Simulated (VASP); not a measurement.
# GaP in VASP: a PBEsol single point

Aim: gap, levels, forces and stress of GaP built on the CsCl prototype, strained and with displaced atoms at fixed geometry. Runs: PBEsol. This is a trial cell built on a prototype, not taken from a measured structure, and it needn't be the compound's ground state.

The runs shown are made with VASP 6.6.1. PAW datasets, plane waves. Computed, not measured; no magnetism was allowed, and the structure may never have been made.

### Step 1. The structure to begin with

It is triclinic, P1 (No. 1); conventional cell a = 3.203 Å, b = 3.267 Å, c = 3.276 Å, α = 92.7°, β = 90.6°, γ = 91.8°, 17.11 Å³ an atom. Around Ga lie 8 P at 2.62–3.00 Å; around P lie 8 Ga at 2.62–3.00 Å.

Coordinates:

```
CELL_PARAMETERS angstrom
3.20240 -0.05100 0.01620
-0.05100 3.26580 0.07670
0.01620 0.07670 3.27550
ATOMIC_POSITIONS crystal
Ga 0.98130 0.01560 0.99870
P 0.53340 0.49260 0.52380
```

### Step 2. PBEsol

INCAR reads:

```
ENCUT = 520.000000
SIGMA = 0.020000
EDIFF = 1.00e-07
GGA = PS
PREC = Accurate
IBRION = -1
ISIF = 2
ISMEAR = -1
NBANDS = 16
NELM = 120
NSW = 0
LASPH = .TRUE.
LCHARG = .FALSE.
LWAVE = .FALSE.
LREAL = .FALSE.
```

KPOINTS reads:

```
KPOINTS created by Atomic Simulation Environment
0
Gamma
6 6 6
0 0 0
```

POSCAR reads:

```
Ga P
 1.0000000000000000
     3.2023999999999999   -0.0510000000000000    0.0162000000000000
    -0.0510000000000000    3.2658000000000000    0.0767000000000000
     0.0162000000000000    0.0767000000000000    3.2755000000000001
 Ga  P
   1   1
Cartesian
  3.1578984599999997  0.0775004700000000  3.2883354300000001
  1.6915231199999998  1.6217051400000000  1.7621304000000002
```

Potentials: the recommended PBE PAW datasets, 18 valence electrons in the neutral cell.

Launch:

```bash
$ mpirun -np 1 vasp_std
```

Standard output, without the iteration lines:

```text
POSCAR found type information on POSCAR GaP
 POSCAR found :  2 types and       2 ions
 -----------------------------------------------------------------------------
|                                                                             |
|                                                                             |
|     You enforced a specific xc type in the INCAR file but a different       |
|     I HOPE YOU KNOW WHAT YOU ARE DOING!                                     |
|                                                                             |
 -----------------------------------------------------------------------------

 LDA part: xc-table for (Slater+PW92), standard interpolation
 POSCAR, INCAR and KPOINTS ok, starting setup
 FFT: planning ... GRIDC
 FFT: planning ... GRID_SOFT
 FFT: planning ... GRID
 WAVECAR not read
 entering main loop
```

OSZICAR:

```text
N       E                     dE             d eps       ncg     rms          rms(c)
DAV:   1     0.753487190059E+02    0.75349E+02   -0.89663E+03  3808   0.173E+03
DAV:   2    -0.331777479427E+01   -0.78666E+02   -0.75195E+02  4088   0.311E+02
DAV:   3    -0.856900701786E+01   -0.52512E+01   -0.51929E+01  4520   0.604E+01
DAV:   4    -0.863978419553E+01   -0.70777E-01   -0.70758E-01  4336   0.725E+00
DAV:   5    -0.864098370062E+01   -0.11995E-02   -0.11994E-02  4672   0.898E-01    0.311E+00
DAV:   6    -0.855574698705E+01    0.85237E-01   -0.13441E-01  4808   0.764E+00    0.178E+00
DAV:   7    -0.854454820277E+01    0.11199E-01   -0.17148E-02  5432   0.116E+00    0.663E-01
DAV:   8    -0.854239278610E+01    0.21554E-02   -0.27082E-03  4376   0.502E-01    0.495E-02
DAV:   9    -0.854237740881E+01    0.15377E-04   -0.12349E-04  5624   0.134E-01    0.337E-02
DAV:  10    -0.854237894425E+01   -0.15354E-05   -0.11677E-05  5248   0.429E-02    0.737E-03
DAV:  11    -0.854237901505E+01   -0.70797E-07   -0.14230E-06  4440   0.986E-03    0.376E-03
DAV:  12    -0.854237911401E+01   -0.98955E-07   -0.10625E-07  3472   0.263E-03
   1 F= -.85423791E+01 E0= -.85414143E+01  d E =-.192958E-02
```

OUTCAR, selected sections:

```text
k-points           NKPTS =    112   k-points in BZ     NKDIM =    112   number of bands    NBANDS=     16

   NELECT =      18.0000    total number of electrons

   dimension x,y,z NGX =    24 NGY =   24 NGZ =   24
   dimension x,y,z NGXF=    48 NGYF=   48 NGZF=   48

  energy-cutoff  :      520.00
  volume of cell :       34.23
      direct lattice vectors                 reciprocal lattice vectors
     3.202400000 -0.051000000  0.016200000     0.312352501  0.004916804 -0.001659969
    -0.051000000  3.265800000  0.076700000     0.004916804  0.306449573 -0.007200224
     0.016200000  0.076700000  3.275500000    -0.001659969 -0.007200224  0.305473714

 k-points in reciprocal lattice and weights: KPOINTS created by Atomic Simulation Env
   0.00000000  0.00000000  0.00000000       0.005
   0.16666667  0.00000000  0.00000000       0.009
   0.33333333  0.00000000 -0.00000000       0.009
   0.50000000  0.00000000 -0.00000000       0.005
   0.00000000  0.16666667  0.00000000       0.009
   0.16666667  0.16666667 -0.00000000       0.009
   0.33333333  0.16666667 -0.00000000       0.009
   0.50000000  0.16666667 -0.00000000       0.009
[... 104 more k-points ...]

 E-fermi :   6.6569

 k-point     1 :       0.0000    0.0000    0.0000
  band No.  band energies     occupation
      1      -8.0330      2.00000
      2      -8.0156      2.00000
      3      -7.8961      2.00000
      4      -7.8944      2.00000
      5      -7.8890      2.00000
      6      -6.7162      2.00000
      7       5.4204      2.00000
      8       5.5874      2.00000
      9       6.0770      2.00000
     10       6.3862      2.00000
     11      11.0379      0.00000
     12      11.1312      0.00000
     13      16.4335      0.00000
     14      17.1317      0.00000
     15      17.7600      0.00000
     16      19.9908      0.00000

 k-point     2 :       0.1667    0.0000    0.0000
  band No.  band energies     occupation
      1      -8.0120      2.00000
      2      -8.0047      2.00000
      3      -7.9115      2.00000
      4      -7.9028      2.00000
      5      -7.8933      2.00000
      6      -6.3526      2.00000
      7       3.0280      2.00000
      8       5.9289      2.00000
      9       6.4203      1.99999
     10       7.1529      0.00000
     11      11.3757      0.00000
     12      13.1924      0.00000
     13      15.3066      0.00000
     14      15.4027      0.00000
     15      16.4148      0.00000
     16      20.2449      0.00000

 k-point     3 :       0.3333    0.0000   -0.0000
  band No.  band energies     occupation
      1      -8.0047      2.00000
      2      -7.9522      2.00000
      3      -7.9420      2.00000
      4      -7.9300      2.00000
      5      -7.8892      2.00000
      6      -5.3267      2.00000
      7       0.0465      2.00000
      8       6.8234      0.00048
      9       7.2599      0.00000
     10       8.3039      0.00000
     11      12.1865      0.00000
     12      12.2969      0.00000
     13      12.8879      0.00000
     14      13.2077      0.00000
     15      17.8913      0.00000
     16      19.3430      0.00000

 k-point     4 :       0.5000    0.0000   -0.0000
  band No.  band energies     occupation
      1      -8.0012      2.00000
      2      -7.9601      2.00000
      3      -7.9434      2.00000
      4      -7.9234      2.00000
      5      -7.8873      2.00000
      6      -4.3666      2.00000
      7      -1.6082      2.00000
      8       7.5311      0.00000
      9       7.9015      0.00000
     10       9.8340      0.00000
     11      10.2864      0.00000
     12      11.4280      0.00000
     13      11.9024      0.00000
     14      13.2294      0.00000
     15      16.2646      0.00000
     16      21.0886      0.00000

 k-point     5 :       0.0000    0.1667    0.0000
  band No.  band energies     occupation
      1      -8.0269      2.00000
      2      -7.9934      2.00000
      3      -7.9093      2.00000
      4      -7.9049      2.00000
      5      -7.8898      2.00000
      6      -6.3668      2.00000
      7       2.6935      2.00000
      8       6.1440      2.00000
      9       6.6282      1.61498
     10       7.3181      0.00000
     11      11.4120      0.00000
     12      12.9554      0.00000
     13      14.9614      0.00000
     14      15.6031      0.00000
     15      16.3308      0.00000
     16      20.5842      0.00000

 k-point     6 :       0.1667    0.1667   -0.0000
  band No.  band energies     occupation
      1      -8.0040      2.00000
      2      -7.9841      2.00000
      3      -7.9273      2.00000
      4      -7.9073      2.00000
      5      -7.9026      2.00000
      6      -5.9768      2.00000
      7       2.4742      2.00000
      8       4.1953      2.00000
      9       6.4867      1.99960
     10       8.6950      0.00000
     11      12.3789      0.00000
     12      13.5945      0.00000
     13      14.4266      0.00000
     14      14.6458      0.00000
     15      16.7036      0.00000
     16      18.6203      0.00000

 k-point     7 :       0.3333    0.1667   -0.0000
  band No.  band energies     occupation
      1      -7.9900      2.00000
      2      -7.9732      2.00000
      3      -7.9334      2.00000
      4      -7.9309      2.00000
      5      -7.9006      2.00000
      6      -4.9284      2.00000
      7       0.2693      2.00000
      8       4.2819      2.00000
      9       7.3218      0.00000
     10       9.3077      0.00000
     11      10.5641      0.00000
     12      12.9996      0.00000
     13      13.8945      0.00000
     14      14.5906      0.00000
     15      18.1200      0.00000
     16      19.2391      0.00000

 k-point     8 :       0.5000    0.1667   -0.0000
  band No.  band energies     occupation
      1      -7.9974      2.00000
      2      -7.9826      2.00000
      3      -7.9467      2.00000
      4      -7.9059      2.00000
      5      -7.8970      2.00000
      6      -4.0120      2.00000
      7      -1.2415      2.00000
      8       5.3349      2.00000
      9       7.6921      0.00000
     10       7.9085      0.00000
     11      11.2588      0.00000
     12      11.9977      0.00000
     13      12.7797      0.00000
     14      14.8149      0.00000
     15      18.5520      0.00000
     16      19.0172      0.00000

 k-point     9 :      -0.3333    0.1667   -0.0000
  band No.  band energies     occupation
      1      -7.9880      2.00000
      2      -7.9790      2.00000
      3      -7.9339      2.00000
      4      -7.9305      2.00000
      5      -7.9002      2.00000
      6      -5.0027      2.00000
      7       0.4745      2.00000
      8       4.5607      2.00000
      9       7.2565      0.00000
     10       8.6649      0.00000
     11      10.3753      0.00000
     12      13.1647      0.00000
     13      14.0801      0.00000
     14      14.4214      0.00000
     15      18.1765      0.00000
     16      19.3219      0.00000

 k-point    10 :      -0.1667    0.1667   -0.0000
  band No.  band energies     occupation
      1      -8.0036      2.00000
      2      -7.9820      2.00000
      3      -7.9352      2.00000
      4      -7.9071      2.00000
      5      -7.9022      2.00000
      6      -6.0162      2.00000
      7       2.8355      2.00000
      8       4.1631      2.00000
      9       6.4450      1.99995
     10       8.5769      0.00000
     11      11.8222      0.00000
     12      13.5391      0.00000
     13      14.0020      0.00000
     14      14.8439      0.00000
     15      16.9857      0.00000
     16      18.4867      0.00000

 k-point    11 :       0.0000    0.3333    0.0000
  band No.  band energies     occupation
      1      -8.0198      2.00000
      2      -7.9475      2.00000
      3      -7.9344      2.00000
      4      -7.9294      2.00000
      5      -7.8875      2.00000
      6      -5.3795      2.00000
      7      -0.2107      2.00000
      8       6.9690      0.00000
      9       7.4071      0.00000
     10       8.5932      0.00000
     11      11.8913      0.00000
     12      12.3711      0.00000
     13      13.0216      0.00000
     14      13.5410      0.00000
     15      17.7924      0.00000
     16      18.6069      0.00000

 k-point    12 :       0.1667    0.3333   -0.0000
  band No.  band energies     occupation
      1      -7.9987      2.00000
      2      -7.9677      2.00000
      3      -7.9320      2.00000
      4      -7.9292      2.00000
      5      -7.9012      2.00000
      6      -4.9664      2.00000
      7       0.0382      2.00000
      8       4.5781      2.00000
      9       7.2710      0.00000
     10       9.4068      0.00000
     11      10.6302      0.00000
     12      12.6514      0.00000
     13      14.1372      0.00000
     14      14.9020      0.00000
     15      18.5277      0.00000
     16      18.9266      0.00000

[... the tables of k-points 13 to 112 left out ...]

  Total       -1.1619237     -0.9726807     -0.8736032     -0.4013248      0.0711580      0.1410554
  in kB      -54.3882246    -45.5299938    -40.8922960    -18.7855244      3.3308195      6.6026322
  external PRESSURE =     -46.9368381 kB  Pullay stress =       0.0000000 kB

 POSITION                                       TOTAL-FORCE (eV/Angst)
 -----------------------------------------------------------------------------------
      3.15790      0.07750      3.28834         0.011825     -0.050038      0.070629
      1.69152      1.62171      1.76213        -0.011825      0.050038     -0.070629
 -----------------------------------------------------------------------------------
    total drift:                               -0.000175      0.000421      0.000025

  FREE ENERGIE OF THE ION-ELECTRON SYSTEM (eV)
  ---------------------------------------------------
  free  energy   TOTEN  =        -8.5423791140 eV

  energy  without entropy=       -8.5404495329  energy(sigma->0) =       -8.54141432
```

Wall time 12 s (1 MPI rank of Intel Xeon 6975P-C, shared host); peak memory 0.18 GiB.

With PBEsol the last filled band overlaps the next by 3.13 eV among the points of the k mesh, so there is no gap. Pressure: -4.69 GPa, and the largest force is 0.087 eV/Å, on atom 1 (Ga).

### Step 3. What came out

| level | gap (eV) | pressure (GPa) | largest force (eV/Å) |
| --- | --- | --- | --- |
| PBEsol | -3.13* | -4.69 | 0.087 |

A negative gap is an overlap of bands. A star marks a gap among the mesh's points alone.

In words: No gap over 0.02 eV opens. Forces up to 0.09 eV/Å (PBEsol) show atoms off their equilibrium places at that level.
